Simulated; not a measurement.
# Ta2Rh (P4/mmm): convergence with wavefunction cutoff

Aim: find how far wavefunction cutoff must go before the results for Ta2Rh settle, at PBE. This setting moves, with any that are tied to it; all else stays.

Program: an electronic-structure code. These are calculated values, not measurements. Logs are shortened: lines on timing, memory, paths and dates and some standing lists are left out, and cuts for length are marked.

### 1 The crystal as given

Symmetry: P4/mmm, No. 123, tetragonal system. The conventional cell has a = 4.033 Å, b = 4.033 Å, c = 2.657 Å, α = 90.00°, β = 90.00°, γ = 90.00°. Ta (site symmetry mmm) is surrounded by 4 Rh at 2.41 Å and 2 Ta at 2.66 Å. Around Rh (site symmetry 4/mmm) lie 8 Ta at 2.41 Å and 2 Rh at 2.66 Å.

The cell was built by a generator and needn't be a form met in nature.

### 2 With wavefunction cutoff 400 eV

Input file input.yaml:

```yaml
crystal:
  lattice:
    - [4.03332883, 0.0, 0.0]
    - [0.0, 4.03332883, 0.0]
    - [0.0, 0.0, 2.65698069]
  atoms:
    - { symbol: Ta, position: [0.0, 0.5, 0.5] }
    - { symbol: Ta, position: [0.5, 0.0, 0.5] }
    - { symbol: Rh, position: [0.0, 0.0, 0.0] }
hamiltonian:
  xc: pbe
  pseudopotentials: { kind: nc }
kpoints:
  mp_grid: { grid: [6, 6, 8] }
scf:
  occupations: { method: gaussian, width: 0.1 }
output:
  forces: true
  stress: true
  eigenvalues: true
basis:
  ecutwfc: "400 eV"
```

Potentials or basis: NC.

Run with:

```
$ dft run input.yaml --threads 2 --pin off --max-ram 5632MiB --backend cpu --events-out ev --progress --plain --runs-dir out
```

Wall time 4.8 s (2 threads of Arm Neoverse V1, shared host); peak memory 0.27 GiB.

What came out:

```yaml
Free_energy: -18870.8997 eV
Pressure: 28.8 GPa
Band_gap_on_the_k_mesh: none (metal or under the smearing width)
```

### 3 With wavefunction cutoff 500 eV

input.yaml: that of step 2 with these lines changed.

```diff
@@ -21,2 +21,2 @@
 basis:
-  ecutwfc: "400 eV"
+  ecutwfc: "500 eV"
```

Potentials or basis: NC.

Run with:

```
$ dft run input.yaml --threads 2 --pin off --max-ram 5632MiB --backend cpu --events-out ev --progress --plain --runs-dir out
```

Wall time 3.9 s (2 threads of Arm Neoverse V1, shared host); peak memory 0.29 GiB.

What came out:

```
Free energy            : -19169.8279 eV
Pressure               : 63.9 GPa
Band gap on the k mesh : none (metal or under the smearing width)
```

### 4 With wavefunction cutoff 600 eV

input.yaml: that of step 3 with these lines changed.

```diff
@@ -21,2 +21,2 @@
 basis:
-  ecutwfc: "500 eV"
+  ecutwfc: "600 eV"
```

Run with:

```
$ dft run input.yaml --threads 2 --pin off --max-ram 5632MiB --backend cpu --events-out ev --progress --plain --runs-dir out
```

Run time: 5.1 s. Hardware: 2 threads of Arm Neoverse V1, shared host; peak memory 0.32 GiB.

What came out:

| Property | Result |
| --- | --- |
| Free energy | -19284.6529 eV |
| Pressure | 96.4 GPa |
| Band gap on the k mesh | none (metal or under the smearing width) |

### 5 With wavefunction cutoff 700 eV

input.yaml: that of step 4 with these lines changed.

```diff
@@ -21,2 +21,2 @@
 basis:
-  ecutwfc: "600 eV"
+  ecutwfc: "700 eV"
```

Run with:

```
$ dft run input.yaml --threads 2 --pin off --max-ram 5632MiB --backend cpu --events-out ev --progress --plain --runs-dir out
```

Wall time 5.9 s (2 threads of Arm Neoverse V1, shared host); peak memory 0.34 GiB.

What came out:

```
Free energy            : -19314.1576 eV
Pressure               : 104.2 GPa
Band gap on the k mesh : none (metal or under the smearing width)
```

### 6 With wavefunction cutoff 850 eV

input.yaml: that of step 5 with these lines changed.

```diff
@@ -21,2 +21,2 @@
 basis:
-  ecutwfc: "700 eV"
+  ecutwfc: "850 eV"
```

Potentials or basis: NC.

Run with:

```
$ dft run input.yaml --threads 2 --pin off --max-ram 5632MiB --backend cpu --events-out ev --progress --plain --runs-dir out
```

It took 7.8 s on 2 threads of Arm Neoverse V1, shared host; peak memory 0.39 GiB.

The run converged. Its results:

- Free energy: -19319.2233 eV
- Pressure: 105.0 GPa
- Band gap on the k mesh: none (metal or under the smearing width)

### 7 With wavefunction cutoff 1000 eV

input.yaml: that of step 6 with these lines changed.

```diff
@@ -21,2 +21,2 @@
 basis:
-  ecutwfc: "850 eV"
+  ecutwfc: "1000 eV"
```

Run with:

```
$ dft run input.yaml --threads 2 --pin off --max-ram 5632MiB --backend cpu --events-out ev --progress --plain --runs-dir out
```

Wall time 12 s (2 threads of Arm Neoverse V1, shared host); peak memory 0.44 GiB.

Results (log left out):

```
Free energy            : -19319.4969 eV
Pressure               : 105.0 GPa
Band gap on the k mesh : none (metal or under the smearing width)
```

### 8 With wavefunction cutoff 1200 eV

input.yaml: that of step 7 with these lines changed.

```diff
@@ -21,2 +21,2 @@
 basis:
-  ecutwfc: "1000 eV"
+  ecutwfc: "1200 eV"
```

Run with:

```
$ dft run input.yaml --threads 2 --pin off --max-ram 5632MiB --backend cpu --events-out ev --progress --plain --runs-dir out
```

It took 14 s on 2 threads of Arm Neoverse V1, shared host; peak memory 0.5 GiB.

The run converged. Its results:

| Item | Value |
| --- | --- |
| Free energy | -19319.5326 eV |
| Pressure | 105.0 GPa |
| Band gap on the k mesh | none (metal or under the smearing width) |

### 9 With wavefunction cutoff 1400 eV

input.yaml: that of step 8 with these lines changed.

```diff
@@ -21,2 +21,2 @@
 basis:
-  ecutwfc: "1200 eV"
+  ecutwfc: "1400 eV"
```

Potentials or basis: NC.

Run with:

```
$ dft run input.yaml --threads 2 --pin off --max-ram 5632MiB --backend cpu --events-out ev --progress --plain --runs-dir out
```

Run time: 17 s. Hardware: 2 threads of Arm Neoverse V1, shared host; peak memory 0.58 GiB.

The run converged. Its results:

| Item | Value |
| --- | --- |
| Free energy | -19319.5337 eV |
| Pressure | 105.0 GPa |
| Band gap on the k mesh | none (metal or under the smearing width) |

### 10 With wavefunction cutoff 1700 eV

input.yaml: that of step 9 with these lines changed.

```diff
@@ -21,2 +21,2 @@
 basis:
-  ecutwfc: "1400 eV"
+  ecutwfc: "1700 eV"
```

Potentials or basis: NC.

Run with:

```
$ dft run input.yaml --threads 2 --pin off --max-ram 5632MiB --backend cpu --events-out ev --progress --plain --runs-dir out
```

Log:

```text
Warning: RAYON_NUM_THREADS=2 ignored (pool sized by the plan → 2); use --threads N
Engine: dft, aarch64-unknown-linux-gnu
Pseudopotentials: kind: nc
Pseudopotential: Ta, nc, valence charge 27, recommended cutoff 1000 eV (normal), Ta.nc.paw
Pseudopotential: Rh, nc, valence charge 17, recommended cutoff 1197.300995 eV (normal), Rh.nc.paw
Functional definition: PBE
  parameter kappa = 0.804
  parameter beta = 0.06672455060314922
  exchange = pbe_x(kappa = kappa, mu = beta*pi^2/3)
  correlation = pbe_c(beta = beta)
Crystal: 3 atoms, lattice volume = 43.223 Å³
Basis set: ecut = 1700 eV, 6889 PW (Γ), exchange–correlation on 120×120×72 points (8 copies of the dense FFT grid, shifted against one another)
Bands: 43, of which v1, the nominal top of the filled ones, is band 36 counted from 1 (35 counted from 0)
Symmetry: 16 space group operations
Space group: P4/mmm (ITA 123), of the structure as read, at distance tolerance 3.5e-5 Å
k-points: 50 of 288
Non-local potential: Ta, projectors of the file, l = 0: 2, l = 1: 2, l = 2: 2, l = 3: 2
Non-local potential: Rh, projectors of the file, l = 0: 2, l = 1: 2, l = 2: 2
Initial density: superposition of atomic densities (chi_scale 0.1, normalization cell, long waves kept (reshape's long-wave potential 0.00 eV rms))
Initial wavefunctions: pseudopotential atomic-orbital guess
Functional: x = pbe(κ = 0.804, μ = 0.2195149727645171), c = pbe(β = 0.06672455060314922)
SCF iter   1: F=—  HF=-19327.200688 eV  |F-HF|=—  |Δ(HF+E_count)|=         —  Δρ=2.89e-1  dr2=5.41e1  ethr=3.10e-3  ⟨swp⟩=7.7  Hψ=8733  notcnv=0
preconditioner: auto → Kerker (q_TF=auto, 2.964 Å⁻¹)  [metal: Δε(μ)=0.004 eV  Ē_g=23.948 eV  σ=0.100 eV  W_gap=0.02  n_scr=18 (ndim 8)  ℏωp=45.5 eV  f_vac=0.000  D(μ)=3.61/eV (n_scr^D=38)]
SCF iter   2: F=—  HF=-19319.733927 eV  |F-HF|=—  |Δ(HF+E_count)|=    7.47e0  Δρ=5.86e-2  dr2=1.13e0  ethr=3.10e-3  ⟨swp⟩=6.3  Hψ=6085  notcnv=0  defer=101
SCF iter   3: F=—  HF=-19319.547014 eV  |F-HF|=—  |Δ(HF+E_count)|=   1.87e-1  Δρ=2.32e-2  dr2=9.67e-2  ethr=1.60e-3  ⟨swp⟩=3.2  Hψ=3339  notcnv=0  defer=93
SCF iter   4: F=—  HF=-19319.537283 eV  |F-HF|=—  |Δ(HF+E_count)|=   9.73e-3  Δρ=6.58e-3  dr2=2.00e-2  ethr=1.36e-4  ⟨swp⟩=2.4  Hψ=3989  notcnv=0  defer=93
SCF iter   5: F=—  HF=-19319.534575 eV  |F-HF|=—  |Δ(HF+E_count)|=   2.71e-3  Δρ=1.82e-3  dr2=5.23e-4  ethr=2.82e-5  ⟨swp⟩=2.0  Hψ=2434  notcnv=0  defer=93
SCF iter   6: F=—  HF=-19319.534605 eV  |F-HF|=—  |Δ(HF+E_count)|=   2.98e-5  Δρ=9.04e-4  dr2=2.71e-4  ethr=7.37e-7  ⟨swp⟩=2.0  Hψ=3791  notcnv=0  defer=93
SCF iter   7: F=—  HF=-19319.534558 eV  |F-HF|=—  |Δ(HF+E_count)|=   4.77e-5  Δρ=2.43e-4  dr2=1.66e-5  ethr=3.82e-7  ⟨swp⟩=2.0  Hψ=2293  notcnv=0  defer=93
SCF iter   8: F=—  HF=-19319.534460 eV  |F-HF|=—  |Δ(HF+E_count)|=   9.77e-5  Δρ=9.46e-5  dr2=5.49e-6  ethr=2.34e-8  ⟨swp⟩=2.1  Hψ=3755  notcnv=0  defer=94
SCF iter   9: F=-19319.534459 eV  HF=-19319.534459 eV  |F-HF|=6.13e-8  |Δ(HF+E_count)|=   6.30e-7  Δρ=1.29e-5  dr2=8.91e-8  ethr=1.41e-10  ⟨swp⟩=16.0  Hψ=13772  notcnv=0
SCF 1 converged in 9 iterations: F = -19319.534459 eV  dr2 = 8.91e-8
SCF converged after 9 iterations
Free energy (F): -19319.534459 eV
Harris-Foulkes:  -19319.534459 eV  (|F-HF|=6.13e-8)
Internal energy: -19319.519492 eV  (E = F + TS)
E sigma→0 (E₀):  -19319.526976 eV
Entropy (-TS):   -0.014967 eV (-4.989 meV/atom)
Fermi energy:    30.793692 eV
--- Per-component energies (eV) ---
  E_band       = 426.503109
  E_kinetic    = 8198.331266
  E_local      = -11426.918475  (includes V_loc(G=0)·N_el)
  E_nonlocal   = -2984.337672
  E_hartree    = 4269.610005
  E_xc         = -3208.331295
  E_vxc        = -1899.791672  (∫ρ·V_xc dr)
  E_ewald      = -14167.873320
  E_smearing   = -0.014967  (= −TS)
  E_closure    = -0.000000  (closes the sum)
  Σ components = -19319.534459   (vs F -19319.534459, Δ=0.00e0)
--- Forces (eV/Å), atoms counted from 1 ---
  atom   1  Ta     0.00000000     0.00000000     0.00000000
  atom   2  Ta     0.00000000    -0.00000000     0.00000000
  atom   3  Rh    -0.00000000     0.00000000     0.00000000
  max |Σ_I F_I| component: 9.01e-28 eV/Å
--- Stress (GPa, compression-positive) ---
      100.246773       0.000000       0.000000
        0.000000     100.246773       0.000000
        0.000000       0.000000     114.521051
  P = ⅓ Tr σ = 105.0049 GPa (1050.049 kbar)
--- Band table (eV; the first three rows and the last of 50) ---
  k-point 0: bands = ["-49.3588", "-37.0095", "-36.9089", "-17.4865", "-17.4865", "-17.1828", "-3.9866", "-3.9866", "-3.2434", "-3.2434", "-2.8905", "-2.7809", "11.2923", "11.2923", "11.3056", "11.3080", "11.3080", "11.3132", "11.3150", "11.3416", "11.3416", "11.3549", "11.3590", "11.3590", "11.4042", "11.4277", "21.1774", "22.2832", "23.4969", "23.5412", "25.7515", "25.7515", "26.6885", "30.3189", "30.8498", "31.9736", "33.6330", "33.6330", "35.1909", "35.1909", "36.7151", "37.4260", "37.7635"]
  k-point 1: bands = ["-49.3510", "-36.9932", "-36.8905", "-17.4703", "-17.4703", "-17.2531", "-3.9851", "-3.9851", "-3.2272", "-3.2272", "-3.1543", "-3.0299", "11.3002", "11.3002", "11.3012", "11.3075", "11.3107", "11.3127", "11.3127", "11.3440", "11.3440", "11.3528", "11.3622", "11.3622", "11.3850", "11.4093", "21.7179", "22.9077", "23.7466", "24.0811", "25.6525", "25.6525", "26.9932", "30.9579", "31.2064", "31.6021", "31.8151", "31.8151", "35.1884", "35.1884", "36.5705", "37.4960", "37.9873"]
  k-point 2: bands = ["-49.3319", "-36.9537", "-36.8457", "-17.4310", "-17.4310", "-17.4202", "-3.9844", "-3.9844", "-3.7577", "-3.6014", "-3.1852", "-3.1852", "11.2904", "11.2941", "11.3001", "11.3160", "11.3160", "11.3204", "11.3204", "11.3447", "11.3478", "11.3530", "11.3530", "11.3711", "11.3749", "11.3749", "23.1621", "24.4347", "24.4709", "25.2622", "25.5063", "25.5063", "27.7144", "29.5890", "29.5890", "30.5660", "32.1668", "32.9535", "33.1681", "33.1681", "36.1796", "37.6693", "39.8850"]
  k-point 49: bands = ["-49.3041", "-36.8370", "-36.8370", "-17.7422", "-17.4084", "-17.4084", "-4.3079", "-4.3079", "-3.9587", "-3.8201", "-3.2120", "-2.9204", "11.2931", "11.2931", "11.2961", "11.2989", "11.2989", "11.3011", "11.3320", "11.3320", "11.3572", "11.3666", "11.3726", "11.3760", "11.3899", "11.4133", "22.5491", "22.5491", "23.5193", "23.8642", "23.8855", "30.5375", "30.5908", "30.5908", "30.8785", "32.2094", "33.5843", "34.5478", "34.5478", "34.9925", "36.4047", "36.4047", "37.4435"]
```

Run time: 20 s. Hardware: 2 threads of Arm Neoverse V1, shared host; peak memory 0.71 GiB.

Results:

| Item | Value |
| --- | --- |
| Free energy | -19319.5345 eV |
| Pressure | 105.0 GPa |
| Band gap on the k mesh | none (metal or under the smearing width) |

### 11 Summary

| wavefunction cutoff | energy less the tightest run, at zero smearing (meV/atom) | pressure (GPa) | SCF cycles | CPU time (s) | peak memory (GiB) |
| --- | --- | --- | --- | --- | --- |
| 400 eV | 149545.41 | 28.79 | 17 | 9.3 | 0.27 |
| 500 eV | 49902.49 | 63.90 | 10 | 7.5 | 0.29 |
| 600 eV | 11627.23 | 96.37 | 9 | 10 | 0.32 |
| 700 eV | 1792.30 | 104.19 | 10 | 12 | 0.34 |
| 850 eV | 103.71 | 105.03 | 10 | 15 | 0.39 |
| 1000 eV | 12.52 | 105.01 | 10 | 25 | 0.44 |
| 1200 eV | 0.60 | 105.01 | 10 | 28 | 0.5 |
| 1400 eV | 0.27 | 105.01 | 10 | 34 | 0.58 |
| 1700 eV | 0.00 | 105.00 | 9 | 40 | 0.71 |

Against the tightest run, the energy stays within 1 meV/atom from 1200 eV on; the pressure stays within 0.1 GPa from 850 eV on. The tightest run that finished is the yardstick and may itself not be fully converged.

Caveats: the pressure on the cell as given is tens of GPa.
